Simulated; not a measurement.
SnS2 at a changed volume: Field gradients at the nuclei

The cell is an entry of the Crystallography Open Database (COD), relaxed with PBE at fixed cell and then changed (volume scaled by 1.04, ions relaxed).

```
Sn S
1.0
     3.65244    0.00000    0.00000
    -1.82622    3.16311    0.00000
     0.00000    0.00000    5.53185
Sn S
1 2
Direct
  0.00000 0.00000 0.00000
  0.66667 0.33333 0.73416
  0.33333 0.66667 0.26584
```

Sites (sets of like atoms) are named by element and the number of their first atom in this list.

Level of theory: DFT, PBE, plane waves and PAW, scalar-relativistic, 420 eV cutoff, Γ-centred 14×14×8 k-points, Fermi–Dirac smearing 0.02 eV.

V_zz is the principal component of the electric field gradient with the largest magnitude, η = (V_xx − V_yy)/V_zz and C_Q = eQV_zz/h. Directions are in the Cartesian axes of the cell vectors above, for the atom listed; none is given where the gradient is under 0.02 or η is above 0.95.

Question: Which values are expected at the nuclei?

Answer: 

```csv
site,first atom,first shell,V_zz (10²¹ V/m²),η,"direction of V_zz (x, y, z)"
Sn,1,6 S at 2.57 Å,1.08,0.00,0.00 0.00 1.00
S,2,3 Sn at 2.57 Å,-4.32,0.00,0.00 0.00 1.00
```

An axis of threefold or higher order runs through Sn and S, so V_zz lies along it and η is zero.

Without spin–orbit coupling (the program notes it for Sn) the gradients can shift by some per cent, and by up to a factor of two, as the program warns.

The run behind this (3 atoms in its input) took 16 s of wall time on one thread of Intel Xeon 6975P-C (Granite Rapids), with a peak memory of 0.57 GiB. Command: `dft run input.yaml --threads 1 --pin off --max-ram 3072MiB --backend cpu --events-out ev --progress --plain --runs-dir out`. The host was shared with other jobs. The program was a development build.
